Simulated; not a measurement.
An input:

```yaml
crystal:
  lattice:
    - [-1.981971741, 1.9818388658, 1.3595775235]
    - [1.9818388658, -1.981971741, 1.3595775235]
    - [3.2290846153, 3.2290846153, -1.3598208847]
  atoms:
    - { symbol: Mo, position: [0.9999784106, 2.15894e-05, 1.0] }
    - { symbol: Mo, position: [0.7500215894, 0.2499784106, 0.5] }
hamiltonian:
  xc: blyp
  pseudopotentials:
    kind: paw
    paw:
      Mo: "pseudopotentials/Mo.paw"
basis:
  ecutwfc: 420
  fft_grid_basis: typed
kpoints:
  mp_grid: { grid: [15, 15, 8], shift: [0, 0, 0] }
magnetization:
  spin_polarized: false
scf:
  occupations: { method: fermi_dirac, width: 0.1 }
  lower_state_search: "off"
output:
  stress: true
```

Terminal output

```
Engine: dft, x86_64-unknown-linux-gnu
Pseudopotentials: kind: paw
Pseudopotential: Mo, paw, valence charge 14, recommended cutoff 420 eV (normal) 
Functional definition: BLYP
  parameter beta = 0.0042
  parameter a = 0.04918
  parameter b = 0.132
  parameter c = 0.2533
  parameter d = 0.349
  exchange = b88_x(beta = beta)
  correlation = lyp_c(a = a, b = b, c = c, d = d)
Crystal: 2 atoms, lattice volume = 34.803 Å³
Basis set: ecut = 420 eV, 683 PW (Γ), exchange–correlation on 48×48×64 points (8 copies of the dense FFT grid, shifted against one another)
Bands: 18, of which v1, the nominal top of the filled ones, is band 14 counted from 1 (13 counted from 0)
Symmetry: 4 space group operations
Space group: C2/c (ITA 15), of the structure as read, at distance tolerance 3.3e-5 Å
k-points: 488 of 1800
Non-local potential: Mo, projectors of the file, l = 0: 3, l = 1: 2, l = 2: 2, l = 3: 1
PAW form: soft (Blöchl's): semilocal exchange-correlation on the pseudo side does not see the compensation charge
PAW frozen core: Mo, regenerated for the run's functional, and the local potential with it (the file was generated under x = pbe(κ = 0.804, μ = 0.2195149727645171), c = pbe(β = 0.06672455060314922))
PAW one-centre angular grid: Mo, 590 points (default); XC on 64 Gauss nodes
Initial density: superposition of atomic densities (neutral atoms: chi_scale 0, normalization atom), corrected by the library's trained network
Initial wavefunctions: pseudopotential atomic-orbital guess
Functional: x = b88, c = lyp
SCF iter   1: F=—  HF=-9937.764659 eV  |F-HF|=—  |Δ(HF+E_count)|=         —  Δρ=1.19e-2  dr2=5.42e-2  ethr=1.77e-3  ⟨swp⟩=5.0  Hψ=91963  notcnv=0  defer=26
automatic band count: the SCF goes on with 22 bands, as 18 were too few: the levels above may hold too much charge
SCF iter   2: F=—  HF=-9937.754066 eV  |F-HF|=—  |Δ(HF+E_count)|=   1.06e-2  Δρ=7.15e-3  dr2=1.99e-2  ethr=1.93e-4  ⟨swp⟩=1.0  Hψ=14640  notcnv=0  defer=26
SCF iter   3: F=—  HF=-9937.749137 eV  |F-HF|=—  |Δ(HF+E_count)|=   4.93e-3  Δρ=6.53e-4  dr2=1.27e-4  ethr=7.11e-5  ⟨swp⟩=2.3  Hψ=14410  notcnv=0  defer=26
SCF iter   4: F=—  HF=-9937.749124 eV  |F-HF|=—  |Δ(HF+E_count)|=   1.27e-5  Δρ=6.80e-5  dr2=6.35e-7  ethr=4.55e-7  ⟨swp⟩=2.1  Hψ=13918  notcnv=0  defer=26
SCF iter   5: F=—  HF=-9937.749123 eV  |F-HF|=—  |Δ(HF+E_count)|=   9.81e-7  Δρ=1.71e-5  dr2=6.48e-8  ethr=2.27e-9  ⟨swp⟩=2.2  Hψ=17328  notcnv=0  defer=26
SCF iter   6: F=-9937.749123 eV  HF=-9937.749123 eV  |F-HF|=1.07e-9  |Δ(HF+E_count)|=   9.01e-9  Δρ=3.13e-6  dr2=1.32e-9  ethr=2.31e-10  ⟨swp⟩=2.0  Hψ=35546  notcnv=0
SCF 1 converged in 6 iterations: F = -9937.749123 eV  dr2 = 1.32e-9
SCF converged after 6 iterations
Free energy (F): -9937.749123 eV
Harris-Foulkes:  -9937.749123 eV  (|F-HF|=1.07e-9)
Internal energy: -9937.694968 eV  (E = F + TS)
E sigma→0 (E₀):  -9937.722046 eV
Entropy (-TS):   -0.054155 eV (-27.078 meV/atom)
Fermi energy:    18.937964 eV
--- Per-component energies (eV) ---
  E_band       = -161.269059
  E_kinetic    = 877.978158
  E_local      = -1747.675499  (includes V_loc(G=0)·N_el)
  E_nonlocal   = 286.585931
  E_hartree    = 577.650277
  E_xc         = -358.536876
  E_vxc        = -446.546101  (∫ρ·V_xc dr)
  E_paw        = -6435.471583  (= ΣΔE_a)
  E_vpaw       = -286.912718  (= ΣTr[D̂ρ^β])
  E_aug_tail   = 0.000060  (compensation charges beyond the density's cutoff)
  E_ewald      = -3138.402337
  E_core_change = 0.176900  (= ΣΔE_core)
  E_smearing   = -0.054155  (= −TS)
  E_closure    = 0.000000  (closes the sum)
  Σ components = -9937.749123   (vs F -9937.749123, Δ=0.00e0)
--- Stress (GPa, compression-positive) ---
       -7.907493      -0.347026      -0.002683
       -0.347026      -7.907493      -0.002683
       -0.002683      -0.002683      -7.978910
  P = ⅓ Tr σ = -7.9313 GPa (-79.313 kbar)
```

The BLYP equation of state behind this (2 atoms in its input) took 32 s (wall time) on 2 threads (processor not recorded). The program was a development build.
